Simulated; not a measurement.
input.yaml

```yaml
crystal:
  lattice:
    - [2.5280909574, 0.0, 0.0]
    - [-1.2640454787, 2.1893909921, 0.0]
    - [0.0, 0.0, 8.2839522644]
  atoms:
    - { symbol: Ni, position: [1.0, 1.0, 0.0], spin: -0.657 }
    - { symbol: Ni, position: [1.0, 1.0, 0.5], spin: -0.657 }
    - { symbol: Ni, position: [0.3333333333, 0.6666666667, 0.25], spin: -0.668 }
    - { symbol: Ni, position: [0.6666666667, 0.3333333333, 0.75], spin: -0.668 }
hamiltonian:
  xc: blyp
  pseudopotentials:
    kind: paw
    paw:
      Ni: "pseudopotentials/Ni.paw"
basis:
  ecutwfc: 420
  fft_grid_basis: typed
kpoints:
  mp_grid: { grid: [19, 19, 5], shift: [0, 0, 0] }
magnetization:
  spin_polarized: true
scf:
  occupations: { method: fermi_dirac, width: 0.05 }
```

Output

```
Engine: dft, x86_64-unknown-linux-gnu
Pseudopotentials: kind: paw
Pseudopotential: Ni, paw, valence charge 18, recommended cutoff 420 eV (normal) 
Functional definition: BLYP
  parameter beta = 0.0042
  parameter a = 0.04918
  parameter b = 0.132
  parameter c = 0.2533
  parameter d = 0.349
  exchange = b88_x(beta = beta)
  correlation = lyp_c(a = a, b = b, c = c, d = d)
Crystal: 4 atoms, lattice volume = 45.852 Å³
Basis set: ecut = 420 eV, 909 PW (Γ), exchange–correlation on 36×36×120 points (8 copies of the dense FFT grid, shifted against one another)
Bands: 45, of which v1, the nominal top of the filled ones, is band 36 counted from 1 (35 counted from 0)
Symmetry: 24 space group operations
Space group: P63/mmc (ITA 194), of the structure as read, at distance tolerance 3.6e-5 Å
Magnetic group: BNS 194.263 (UNI 1493), of the structure as read, at distance tolerance 3.6e-5 Å
k-points: 120 of 1805
Non-local potential: Ni, projectors of the file, l = 0: 3, l = 1: 2, l = 2: 3, l = 3: 1
PAW form: soft (Blöchl's): semilocal exchange-correlation on the pseudo side does not see the compensation charge
PAW frozen core: Ni, regenerated for the run's functional, and the local potential with it (the file was generated under x = pbe(κ = 0.804, μ = 0.2195149727645171), c = pbe(β = 0.06672455060314922))
PAW one-centre angular grid: Ni, 590 points (default); XC on 64 Gauss nodes
Initial density: superposition of atomic densities (chi_scale 0.1, normalization cell)
Starting moments: Σ|m| = 2.65 μB on 4 of 4 sites
Initial wavefunctions: pseudopotential atomic-orbital guess
Functional: x = b88, c = lyp
iter 1 solved again at ethr=9.39e-4 eV; its pass at ethr=3.10e-3 eV (dr2=6.76e-1 eV) is discarded
SCF iter   1: F=—  HF=-23388.852849 eV  |F-HF|=—  |Δ(HF+E_count)|=         —  Δρ=6.85e-2 (↑6.85e-2 ↓2.20e-2)  dr2=6.78e-1  dr2_m=8.19e-1  M=-3.285 μB ∫|m|=3.487 μB  β_m=0.30  ethr=9.39e-4  ⟨swp⟩=1.6  Hψ=47127  notcnv=0
Mixer restart at iter 1: flushing history
spin=Collinear: Kerker preconditioning applied to the charge; magnetization (m = ρ↑ − ρ↓) channel mixes plain (no charge-response kernel on spin).
SCF iter   2: F=—  HF=-23389.511991 eV  |F-HF|=—  |Δ(HF+E_count)|=   6.59e-1  Δρ=3.44e-2 (↑1.58e-2 ↓3.44e-2)  dr2=1.07e-1  dr2_m=2.30e-1  M=-3.034 μB ∫|m|=3.278 μB  β_m=0.36  ethr=9.39e-4  ⟨swp⟩=2.1  Hψ=16831  notcnv=0
SCF iter   3: F=—  HF=-23391.063491 eV  |F-HF|=—  |Δ(HF+E_count)|=    1.55e0  Δρ=2.47e-2 (↑7.44e-3 ↓2.47e-2)  dr2=1.86e-1  dr2_m=5.52e-2  M=-2.908 μB ∫|m|=3.184 μB  β_m=0.68  ethr=1.49e-4  ⟨swp⟩=2.3  Hψ=18440  notcnv=0  defer=223
SCF iter   4: F=—  HF=-23392.975989 eV  |F-HF|=—  |Δ(HF+E_count)|=    1.91e0  Δρ=2.75e-2 (↑2.75e-2 ↓1.35e-2)  dr2=4.76e-1  dr2_m=2.50e-2  M=-2.593 μB ∫|m|=2.926 μB  β_m=0.84  ethr=1.49e-4  ⟨swp⟩=2.7  Hψ=17853  notcnv=0  defer=243
SCF iter   5: F=—  HF=-23393.093209 eV  |F-HF|=—  |Δ(HF+E_count)|=   1.17e-1  Δρ=7.82e-3 (↑7.82e-3 ↓3.82e-3)  dr2=4.19e-2  dr2_m=2.01e-3  M=-2.554 μB ∫|m|=2.890 μB  β_m=0.68  ethr=1.49e-4  ⟨swp⟩=2.8  Hψ=20043  notcnv=0  defer=452
SCF iter   6: F=—  HF=-23393.089097 eV  |F-HF|=—  |Δ(HF+E_count)|=   4.11e-3  Δρ=2.86e-3 (↑2.86e-3 ↓1.84e-3)  dr2=7.72e-3  dr2_m=2.28e-4  M=-2.557 μB ∫|m|=2.893 μB  β_m=0.75  ethr=5.82e-5  ⟨swp⟩=2.2  Hψ=17346  notcnv=0  defer=474
SCF iter   7: F=—  HF=-23393.095995 eV  |F-HF|=—  |Δ(HF+E_count)|=   6.90e-3  Δρ=6.58e-4 (↑6.58e-4 ↓4.18e-4)  dr2=3.39e-4  dr2_m=3.44e-5  M=-2.544 μB ∫|m|=2.884 μB  β_m=0.86  ethr=1.07e-5  ⟨swp⟩=2.0  Hψ=16366  notcnv=0  defer=474
SCF iter   8: F=—  HF=-23393.096108 eV  |F-HF|=—  |Δ(HF+E_count)|=   1.13e-4  Δρ=2.70e-4 (↑2.70e-4 ↓1.06e-4)  dr2=4.62e-5  dr2_m=4.32e-6  M=-2.542 μB ∫|m|=2.882 μB  β_m=0.93  ethr=4.71e-7  ⟨swp⟩=2.0  Hψ=14799  notcnv=0  defer=474
SCF iter   9: F=—  HF=-23393.096120 eV  |F-HF|=—  |Δ(HF+E_count)|=   1.22e-5  Δρ=2.52e-4 (↑2.52e-4 ↓8.44e-5)  dr2=3.96e-5  dr2_m=3.27e-6  M=-2.542 μB ∫|m|=2.881 μB  β_m=0.93  ethr=6.41e-8  ⟨swp⟩=2.0  Hψ=15126  notcnv=0  defer=474
SCF iter  10: F=—  HF=-23393.096117 eV  |F-HF|=—  |Δ(HF+E_count)|=   2.70e-6  Δρ=8.29e-5 (↑8.29e-5 ↓1.13e-5)  dr2=2.58e-6  dr2_m=6.41e-7  M=-2.542 μB ∫|m|=2.881 μB  β_m=0.97  ethr=5.50e-8  ⟨swp⟩=2.1  Hψ=14327  notcnv=0  defer=474
SCF iter  11: F=—  HF=-23393.096118 eV  |F-HF|=—  |Δ(HF+E_count)|=   5.23e-7  Δρ=5.98e-5 (↑5.98e-5 ↓1.64e-5)  dr2=1.76e-6  dr2_m=2.19e-7  M=-2.542 μB ∫|m|=2.881 μB  β_m=0.98  ethr=3.58e-9  ⟨swp⟩=1.2  Hψ=11370  notcnv=0  defer=474
SCF iter  12: F=—  HF=-23393.096118 eV  |F-HF|=—  |Δ(HF+E_count)|=   3.01e-8  Δρ=1.19e-5 (↑1.19e-5 ↓7.95e-6)  dr2=9.57e-8  dr2_m=1.79e-9  M=-2.542 μB ∫|m|=2.882 μB  β_m=0.80  ethr=2.45e-9  ⟨swp⟩=1.8  Hψ=12864  notcnv=0  defer=474
SCF iter  13: F=—  HF=-23393.096118 eV  |F-HF|=—  |Δ(HF+E_count)|=   2.73e-8  Δρ=8.27e-6 (↑8.27e-6 ↓5.60e-6)  dr2=4.75e-8  dr2_m=1.84e-9  M=-2.542 μB ∫|m|=2.881 μB  β_m=0.67  ethr=1.33e-10  ⟨swp⟩=2.1  Hψ=18144  notcnv=0  defer=474
SCF iter  14: F=-23393.096118 eV  HF=-23393.096118 eV  |F-HF|=2.82e-8  |Δ(HF+E_count)|=  6.91e-10  Δρ=7.46e-6 (↑7.46e-6 ↓2.58e-6)  dr2=3.18e-8  dr2_m=3.42e-9  M=-2.542 μB ∫|m|=2.881 μB  ethr=6.60e-11  ⟨swp⟩=1.5  Hψ=26669  notcnv=0
SCF 1 converged in 14 iterations: F = -23393.096118 eV  dr2 = 3.18e-8
SCF converged after 14 iterations
Magnetization: -2.5418 μB (34.7291 up, 37.2709 down)
Absolute magnetization: 2.8846 μB (∫|ρ↑−ρ↓|, with the PAW one-centre terms)
Spin contamination: 0.0284 ħ² per cell (⟨S²⟩ above its minimum at these occupations)
Per-site moments (μB) at R_I (Å): [(-0.6667930181062455, 1.0428375199069893), (-0.6667930181062456, 1.0428375199069893), (-0.6762624017056006, 1.0428375199069893), (-0.6762624017056008, 1.0428375199069893)]
Free energy (F): -23393.096118 eV
Harris-Foulkes:  -23393.096118 eV  (|F-HF|=2.82e-8)
Internal energy: -23393.033259 eV  (E = F + TS)
E sigma→0 (E₀):  -23393.064688 eV
Entropy (-TS):   -0.062858 eV (-15.715 meV/atom)
Fermi energy:    17.448640 eV
--- Per-component energies (eV) ---
  E_band       = -1175.634090
  E_kinetic    = 1130.088360
  E_local      = -14098.274835  (includes V_loc(G=0)·N_el)
  E_nonlocal   = 2528.820156
  E_hartree    = 5897.288000
  E_xc         = -331.341052
  E_vxc        = -426.342251  (∫ρ·V_xc dr)
  E_paw        = -6567.106798  (= ΣΔE_a)
  E_vpaw       = -2104.489110  (= ΣTr[D̂ρ^β])
  E_aug_tail   = 0.001728  (compensation charges beyond the density's cutoff)
  E_ewald      = -11952.524168
  E_core_change = 0.015349  (= ΣΔE_core)
  E_smearing   = -0.062858  (= −TS)
  E_closure    = -0.000000  (closes the sum)
  Σ components = -23393.096118   (vs F -23393.096118, Δ=0.00e0)
```

Time and hardware: the run behind this (4 atoms in its input) needed 20 s of wall time on 2 threads of AMD EPYC 7R43 (Zen 3). The host was shared, and the program was a development build.
